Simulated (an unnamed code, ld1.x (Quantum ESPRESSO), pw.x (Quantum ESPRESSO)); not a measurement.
**zinc: does the TM potential hold in the solid?**

```json
{
  "Element": "Zn",
  "Generator": "ld1.x (Quantum ESPRESSO) 7.5",
  "Type": "norm-conserving Troullier–Martins (Kleinman–Bylander form)",
  "Functional": "PBE",
  "Relativity": "scalar-relativistic",
  "Frozen core": "[Ar] 3d10",
  "Valence charge": "2",
  "Reference configuration": "4s2 4p0",
  "Partial waves": "4s (bound): rc 1.65 bohr; 4p (bound, empty): rc 3.15 bohr",
  "Local potential": "all-electron potential smoothed inside 2.90 bohr (lloc = -1)",
  "Core correction": "Bessel-smoothed model core inside 1.50 bohr"
}
```

Atomic tests: cutoffs needed: 12 Ry and 35 Ry (the cutoffs (Ry, on a coarse ladder) from which the occupation-weighted sum of valence levels, in a spherical-Bessel basis at the reference potential, stays within 10 and 1 mRy of its value at 400 Ry); ghost test: no extra level below or beside the all-electron valence levels (s, p, d, f tested) (spherical-Bessel basis up to 400 Ry, 20 bohr box); largest excitation error: -238 meV (all-electron minus pseudo) for 4s0 4p1, out of 5 test configurations.

Crystal test: fcc Zn in pw.x 7.5, no spin, 14³ k-points, Fermi–Dirac smearing 0.01 Ry, cutoffs 50/200 Ry. The reference is all-electron LAPW (unnamed code) with the same functional, mesh and smearing; V0 and B0 come from Birch–Murnaghan fits to the pressures at five volumes. Errors are pseudo minus all-electron; Δ is the rms difference of the E(V) curves that follow from these fits, minima aligned, over ±6 % about the mean V0. Mesh and smearing are coarse, so the numbers serve the comparison and aren't converged zero-temperature values; the lattice is a test structure that the element need not adopt.

All-electron: a0 = 3.931 Å (V0 = 15.18 Å³/atom), B0 = 69.9 GPa.

Q: How far does the potential miss the all-electron equation of state?

A: mean pressure error (GPa): -18.52. The pressure does not cross zero within the volumes sampled, so no fit is given. The largest radius (3.15 bohr) exceeds half the bond length (2.63 bohr), so the spheres overlap, which is one possible source of error among others. This is a poor potential for the solid.

```tsv
V (Å³/atom)	P all-electron (GPa)	P pseudo (GPa)
14.479	3.75	-18.03
14.860	1.59	-18.37
15.241	-0.27	-18.61
15.622	-1.85	-18.75
16.003	-3.21	-18.81
```

Q: At the middle volume, how do free energy and pressure move when the wave cutoff is lowered (ecutrho kept at four times it)?

A:

```csv
cutoff (Ry),shift of F (meV/atom),shift of P (GPa)
22,+37.4,-0.75
30,+6.2,-0.27
40,+1.5,+0.09
```

The run at the middle volume (104 k-points, 6 iterations) took about 7.8 s on one core of a shared host (Neoverse-N1, 64 threads, 498 GiB, load 14).
